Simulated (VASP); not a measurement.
Here is a VASP 6.6.1 calculation.

File INCAR:

```
SYSTEM = CrTe2
ALGO = Normal
EDIFF = 1E-7
ENCUT = 520
GGA = PE
ISIF = 2
ISMEAR = -1
ISPIN = 2
LASPH = .TRUE.
LCHARG = .FALSE.
LDAU = .TRUE.
LDAUJ = 0 0
LDAUL = 2 -1
LDAUPRINT = 1
LDAUTYPE = 2
LDAUU = 2 0
LMAXMIX = 4
LORBIT = 11
LREAL = .FALSE.
LWAVE = .FALSE.
MAGMOM = 3 0 0
NBANDS = 23
NELM = 100
PREC = Accurate
SIGMA = 0.05
```

The input KPOINTS:

```
k-points
0
G
  12 12 8
  0 0 0
```

Contents of POSCAR:

```
CrTe2
1.0
    3.8100000000      0.0000000000      0.0000000000
   -1.9050000000      3.2995567884      0.0000000000
    0.0000000000      0.0000000000      6.1300000000
Cr Te
1 2
Direct
    0.0000000000      0.0000000000      0.0000000000
    0.3333333333      0.6666666667      0.2530000000
    0.6666666667      0.3333333333      0.7470000000
```

KPOINTS_OPT

```
path GMKGALHA,LM,KH
20
line-mode
reciprocal
 0.0000000000  0.0000000000  0.0000000000  G
 0.5000000000  0.0000000000  0.0000000000  M

 0.5000000000  0.0000000000  0.0000000000  M
 0.3333333333  0.3333333333  0.0000000000  K

 0.3333333333  0.3333333333  0.0000000000  K
 0.0000000000  0.0000000000  0.0000000000  G

 0.0000000000  0.0000000000  0.0000000000  G
 0.0000000000  0.0000000000  0.5000000000  A

 0.0000000000  0.0000000000  0.5000000000  A
 0.5000000000  0.0000000000  0.5000000000  L

 0.5000000000  0.0000000000  0.5000000000  L
 0.3333333333  0.3333333333  0.5000000000  H

 0.3333333333  0.3333333333  0.5000000000  H
 0.0000000000  0.0000000000  0.5000000000  A

 0.5000000000  0.0000000000  0.5000000000  L
 0.5000000000  0.0000000000  0.0000000000  M

 0.3333333333  0.3333333333  0.0000000000  K
 0.3333333333  0.3333333333  0.5000000000  H
```

Potentials or basis: VASP PAW PBE potentials, release 64 (Cr_pv, Te).

Launch:

```console
$ cat potpaw_PBE.64/Cr_pv/POTCAR potpaw_PBE.64/Te/POTCAR > POTCAR
$ mpirun -np 1 vasp_std > vasp.out
```

(1) Estimate the net moment.

(2) Predict the pressure.

(3) What does it give for the band gap along the path?

## Answers

(1) 2.66 μB per cell.

(2) 2.9 GPa.

(3) none (metal or under the smearing width).

Caveat: spin-orbit coupling is left out, which moves the levels of the heavy elements; this functional lacks dispersion, which binds the layers, so the pressure and a relaxed spacing across them are unreliable; a cell with one magnetic atom can't hold antiferromagnetic order, which such compounds often take; the U is typed as a test and isn't derived for this compound.

The PBE+U band structure behind this (3 atoms in its input) took 5.2 min of wall time on one MPI rank of Intel Xeon 6975P-C (Granite Rapids). The host was shared with other jobs, which can slow a run.
